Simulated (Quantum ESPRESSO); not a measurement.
Input of a Quantum ESPRESSO 7.5 run:

The input pw.in:

```
&CONTROL
  calculation = 'scf'
  prefix = 'pwscf'
  outdir = './tmp'
  pseudo_dir = './pseudo'
  tprnfor = .true.
  disk_io = 'low'
/
&SYSTEM
  ibrav = 0
  nat = 4
  ntyp = 4
  ecutwfc = 36
  ecutrho = 216
  nbnd = 27
  occupations = 'smearing'
  smearing = 'gaussian'
  degauss = 0.00367493
  nspin = 2
  starting_magnetization(1) = 0.2
  starting_magnetization(2) = 0
  starting_magnetization(3) = -0.2
  starting_magnetization(4) = -0
  nosym = .true.
/
&ELECTRONS
  conv_thr = 1d-06
  electron_maxstep = 100
  mixing_beta = 0.3
  mixing_ndim = 12
  startingpot = 'file'
  mixing_fixed_ns = 8
/
ATOMIC_SPECIES
Pt1  195.0840 Pt.GGA_PBE-JTH.UPF
S1    32.0600 S.GGA_PBE-JTH.UPF
Pt2  195.0840 Pt.GGA_PBE-JTH.UPF
S2    32.0600 S.GGA_PBE-JTH.UPF
CELL_PARAMETERS angstrom
   2.6675501800    5.3351003600    2.6675501800
   2.6675501800    0.0000000000    2.6675501800
   2.6675501800    0.0000000000   -2.6675501800
ATOMIC_POSITIONS crystal
Pt1    0.5000000000    0.5000000000    0.0000000000
S1     0.0000000000    0.0000000000    0.0000000000
Pt2    0.0000000000    0.5000000000    0.5000000000
S2     0.5000000000    0.0000000000    0.5000000000
K_POINTS automatic
3 3 3 0 0 0
HUBBARD {ortho-atomic}
U Pt1-5d 4.0
U Pt2-5d 4.0
```

pp_density.in

```
&INPUTPP
  prefix = 'pwscf'
  outdir = './tmp'
  filplot = 'density.dat'
  plot_num = 0
/
&PLOT
  nfile = 1
  filepp(1) = 'density.dat'
  iflag = 3
  output_format = 6
  fileout = 'density.cube'
/
```

pp_potential.in

```
&INPUTPP
  prefix = 'pwscf'
  outdir = './tmp'
  filplot = 'potential.dat'
  plot_num = 11
/
&PLOT
  nfile = 1
  filepp(1) = 'potential.dat'
  iflag = 3
  output_format = 6
  fileout = 'potential.cube'
/
```

The input pp_spin.in:

```
&INPUTPP
  prefix = 'pwscf'
  outdir = './tmp'
  filplot = 'spin.dat'
  plot_num = 6
/
&PLOT
  nfile = 1
  filepp(1) = 'spin.dat'
  iflag = 3
  output_format = 6
  fileout = 'spin.cube'
/
```

start.in

```
&CONTROL
  calculation = 'scf'
  prefix = 'pwscf'
  outdir = './tmp'
  pseudo_dir = './pseudo'
  disk_io = 'nowf'
/
&SYSTEM
  ibrav = 0
  nat = 4
  ntyp = 4
  ecutwfc = 36
  ecutrho = 216
  nbnd = 27
  occupations = 'smearing'
  smearing = 'gaussian'
  degauss = 0.00367493
  nspin = 2
  starting_magnetization(1) = 0.2
  starting_magnetization(2) = 0
  starting_magnetization(3) = -0.2
  starting_magnetization(4) = -0
  nosym = .true.
/
&ELECTRONS
  conv_thr = 1d-06
  electron_maxstep = 1
  mixing_beta = 0.3
  mixing_ndim = 12
  scf_must_converge = .false.
/
ATOMIC_SPECIES
Pt1  195.0840 Pt.GGA_PBE-JTH.UPF
S1    32.0600 S.GGA_PBE-JTH.UPF
Pt2  195.0840 Pt.GGA_PBE-JTH.UPF
S2    32.0600 S.GGA_PBE-JTH.UPF
CELL_PARAMETERS angstrom
   2.6675501800    5.3351003600    2.6675501800
   2.6675501800    0.0000000000    2.6675501800
   2.6675501800    0.0000000000   -2.6675501800
ATOMIC_POSITIONS crystal
Pt1    0.5000000000    0.5000000000    0.0000000000
S1     0.0000000000    0.0000000000    0.0000000000
Pt2    0.0000000000    0.5000000000    0.5000000000
S2     0.5000000000    0.0000000000    0.5000000000
K_POINTS automatic
3 3 3 0 0 0
HUBBARD {ortho-atomic}
U Pt1-5d 4.0
U Pt2-5d 4.0
```

occup.txt

```
 1.0000  0.0000  0.0000  0.0000  0.0000
 0.0000  1.0000  0.0000  0.0000  0.0000
 0.0000  0.0000  1.0000  0.0000  0.0000
 0.0000  0.0000  0.0000  1.0000  0.0000
 0.0000  0.0000  0.0000  0.0000  1.0000
 0.4140  0.4769 -0.0096  0.0617 -0.1063
 0.4769  0.6057  0.0775 -0.0173  0.0715
-0.0096  0.0775  0.2168 -0.3686  0.1669
 0.0617 -0.0173 -0.3686  0.8191  0.0908
-0.1063  0.0715  0.1669  0.0908  0.9444
 0.0000  0.0000  0.0000  0.0000  0.0000
 0.0000  0.0000  0.0000  0.0000  0.0000
 0.0000  0.0000  0.0000  0.0000  0.0000
 0.0000  0.0000  0.0000  0.0000  0.0000
 0.0000  0.0000  0.0000  0.0000  0.0000
 0.0000  0.0000  0.0000  0.0000  0.0000
 0.0000  0.0000  0.0000  0.0000  0.0000
 0.0000  0.0000  0.0000  0.0000  0.0000
 0.0000  0.0000  0.0000  0.0000  0.0000
 0.0000  0.0000  0.0000  0.0000  0.0000
 0.9936 -0.0290  0.0295  0.0268  0.0628
-0.0290  0.8691  0.1331  0.1212  0.2838
 0.0295  0.1331  0.8647 -0.1232 -0.2885
 0.0268  0.1212 -0.1232  0.8878 -0.2627
 0.0628  0.2838 -0.2885 -0.2627  0.3848
 0.9238  0.1426  0.1267  0.1569  0.0971
 0.1426  0.7334 -0.2369 -0.2934 -0.1816
 0.1267 -0.2369  0.7894 -0.2607 -0.1614
 0.1569 -0.2934 -0.2607  0.6772 -0.1999
 0.0971 -0.1816 -0.1614 -0.1999  0.8763
 0.0000  0.0000  0.0000  0.0000  0.0000
 0.0000  0.0000  0.0000  0.0000  0.0000
 0.0000  0.0000  0.0000  0.0000  0.0000
 0.0000  0.0000  0.0000  0.0000  0.0000
 0.0000  0.0000  0.0000  0.0000  0.0000
 0.0000  0.0000  0.0000  0.0000  0.0000
 0.0000  0.0000  0.0000  0.0000  0.0000
 0.0000  0.0000  0.0000  0.0000  0.0000
 0.0000  0.0000  0.0000  0.0000  0.0000
 0.0000  0.0000  0.0000  0.0000  0.0000
```

Potentials or basis: JTH 2.0 PBE.

Run with:

```sh
$ OMP_NUM_THREADS=1 pw.x -in start.in > start.out
$ cp occup.txt tmp/pwscf.save/occup.txt
$ OMP_NUM_THREADS=1 pw.x -in pw.in > pw.out
$ OMP_NUM_THREADS=1 pp.x -in pp_density.in > pp_density.out
$ OMP_NUM_THREADS=1 pp.x -in pp_potential.in > pp_potential.out
$ OMP_NUM_THREADS=1 pp.x -in pp_spin.in > pp_spin.out
```

**Question.** Estimate the net moment.

**Answer.** 0.04 μB per cell.

**Question.** Estimate the band gap on the k mesh.

**Answer.** None (metal or under the smearing width).

**Question.** Estimate the absolute moment.

**Answer.** 0.04 μB per cell.

Eigenvalues of the final occupation matrices:
```csv
site,spin,trace,eigenvalues
Pt1 1 5d,1,4.20,0.70 0.72 0.93 0.93 0.93
Pt1 1 5d,2,4.19,0.70 0.71 0.93 0.93 0.93
Pt2 3 5d,1,4.20,0.70 0.72 0.93 0.93 0.93
Pt2 3 5d,2,4.19,0.70 0.71 0.93 0.93 0.93
```

Caveat: the k mesh is coarse (spacing up to 0.68 Å⁻¹), so the values aren't converged. The state reached can hang on the start; a lower one may exist.

The PBE+U single point behind this (4 atoms in its input) took 6.8 min on one thread of Arm Neoverse V1. The host was shared with other jobs, which can slow a run.
